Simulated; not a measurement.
Computed with DFT PBE, scalar-relativistic, plane waves, PAW. Cutoff 420 eV, Γ-centred meshes of about 0.25 Å⁻¹ or finer for metals and 0.3 Å⁻¹ for insulators (2π included), Gaussian smearing. No spin polarisation.

Relaxed structures of ZrW₂, with energies over the first row. Coordination counts all near atoms (those within 1.25 times the shortest distance at each site; a plus sign parts nearer from farther groups).

```json
{"#": "1", "form": "MoSi2 (C11b) type, I4/mmm", "sites": "Zr 2a; W 4e", "V (Å³/atom)": "17.9", "coordination": "Zr 8+6, W 8+5", "ΔE (meV/atom)": "0"}
{"#": "2", "form": "Fddd", "sites": "Zr 8b; W 16f", "V (Å³/atom)": "18.3", "coordination": "Zr 10+4, W 10", "ΔE (meV/atom)": "325"}
```

A further structure, relaxed alike:

```cif
data_structure
_symmetry_space_group_name_H-M 'P-3m1'
_symmetry_Int_Tables_number 164
_cell_length_a 3.1000
_cell_length_b 3.1000
_cell_length_c 6.6486
_cell_angle_alpha 90.000
_cell_angle_beta 90.000
_cell_angle_gamma 120.000
_cell_volume 55.33
loop_
_atom_site_label
_atom_site_type_symbol
_atom_site_symmetry_multiplicity
_atom_site_Wyckoff_symbol
_atom_site_fract_x
_atom_site_fract_y
_atom_site_fract_z
_atom_site_occupancy
Zr1 Zr 1 a 0.00000 0.00000 0.00000 1
W1 W 2 d 0.66667 0.33333 0.64541 1
```

Problem. Where does it fall in the ranking, and at what energy?

Solution. It is the highest, 351 meV/atom above row 1, with space group P-3m1 (No. 164) and 18.4 Å³/atom. Counting all near atoms, this cell has Zr 12, W 3+9 and row 1 has Zr 8+6, W 8+5. Zr is surrounded by 6 W at 2.96 Å and 6 Zr at 3.10 Å; W has 3 W at 2.63 Å, 3 Zr at 2.96 Å and 6 W at 3.10 Å.

Even the lowest cell shown lies +0.05 eV/atom against the elements' standard structures at this level. The k mesh leaves some 4 meV/atom of noise in the energy of each metallic cell. Spin–orbit coupling, which can matter for W, is left out. Trial moments fell under 0.15 μB along the way in I4/mmm, Fddd and P-3m1; another start might hold them. With atoms moved at random, row 1 came back. Row 2 and the further cell had no clear such test and can be saddle points. The part of the Crystallography Open Database at hand lists ZrW2 in space group No. 227, which no cell shown has. Some structure types and database cells were kept out of the candidates from the start, so a known form may be missing.

Wall-clock times, where recorded: PBE single point (3 runs, 3 to 6 atoms), 4.2 to 16 s each on one thread; PBE cell relaxation (3 runs, 3 to 6 atoms), 26 to 81 s each on one thread; PBE phonon run, 1.7 min on 3 threads. They ran on Intel Xeon 6975P-C (Granite Rapids). Launch command of the longest: `dft run input.yaml --threads 3 --pin off --max-ram 7680MiB --backend cpu --events-out ev --progress --plain --runs-dir out`. The times give a sense of scale, and aren't a controlled comparison. The hosts were shared, and the program was a development build.
